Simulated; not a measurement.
All numbers below come from DFT PBE, scalar-relativistic, plane waves, PAW, and for the lanthanide a 4f-in-core norm-conserving potential. All cells share a 770 eV cutoff and Γ-centred k meshes spaced at most about 0.3 Å⁻¹ (about 0.25 or finer for metals, 2π included). No spin polarisation.

Temperature and zero-point effects are left out.

Question: Which of these relaxed structures of Ba4Er is the lowest in energy?
A.

```xyz
5
Lattice="6.7517 0.0000 0.0000 0.0000 6.7517 0.0000 0.0000 0.0000 6.7517" Properties=species:S:1:pos:R:3 pbc="T T T"
Ba    0.0000    3.3758    3.3758
Ba    3.3758    0.0000    3.3758
Ba    3.3758    3.3758    0.0000
Ba    0.0000    0.0000    0.0000
Er    3.3758    3.3758    3.3758
```

B.

```xyz
5
Lattice="4.0599 2.3440 4.9825 -4.0599 2.3440 4.9825 0.0000 -4.6879 4.9825" Properties=species:S:1:pos:R:3 pbc="T T T"
Ba    2.0590   -1.1888    5.2895
Ba    0.0000    2.3775    5.2895
Ba   -2.0590   -1.1888    5.2895
Ba    0.0000    0.0000    2.0462
Er    0.0000    0.0000   13.4050
```

C.

```xyz
5
Lattice="8.6800 0.0000 0.0000 0.0000 8.6800 0.0000 0.0000 0.0000 4.0742" Properties=species:S:1:pos:R:3 pbc="T T T"
Ba    6.5883    6.5883    0.0000
Ba    2.0917    2.0917    0.0000
Ba    2.0917    6.5883    0.0000
Ba    6.5883    2.0917    0.0000
Er    4.3400    4.3400    2.0371
```

D.

```xyz
5
Lattice="-5.6508 5.6508 2.2262 5.6508 -5.6508 2.2262 5.6508 5.6508 -2.2262" Properties=species:S:1:pos:R:3 pbc="T T T"
Ba    8.2374    0.0000    0.0000
Ba    3.0643    0.0000    0.0000
Ba    0.0000    8.2374    0.0000
Ba    0.0000    3.0643    0.0000
Er    0.0000    0.0000    2.2262
```

Answer: D. The next of these, B, lies 57 meV/atom higher. Forms: D I4/mmm; B R3m; C P4/mmm; A Pm-3m. Counting all near atoms (those within 1.25 times the shortest distance at each site; a plus sign parts nearer from farther groups; a slash parts the counts of unlike sites): D has Ba 2+8, Er 8+2; B has Ba 1+9/10, Er 4+6; C has Ba 8, Er 10; A has Ba 2/12+8, Er 6. All come from invented guesses. The lowest form computed isn't among them: it has Ba and Er ordered on bcc sites, space group I4/m (No. 87), 54.0 Å³/atom and lies 132 meV/atom below the best shown. Even the lowest of the cells shown lies +0.29 eV/atom against the elements.

Cells relaxed within their symmetry can be saddle points. Some structure types and database cells were kept out of the candidates from the start, so a known form may be missing.

The lanthanide is trivalent by construction, without f bands, f moments or other valences. The reference runs of the other elements, and any phases without the lanthanide, used 420 eV, which shifts energies against them by under 10 meV/atom. The lanthanide's reference is the lowest of its hcp, dhcp and fcc cells.
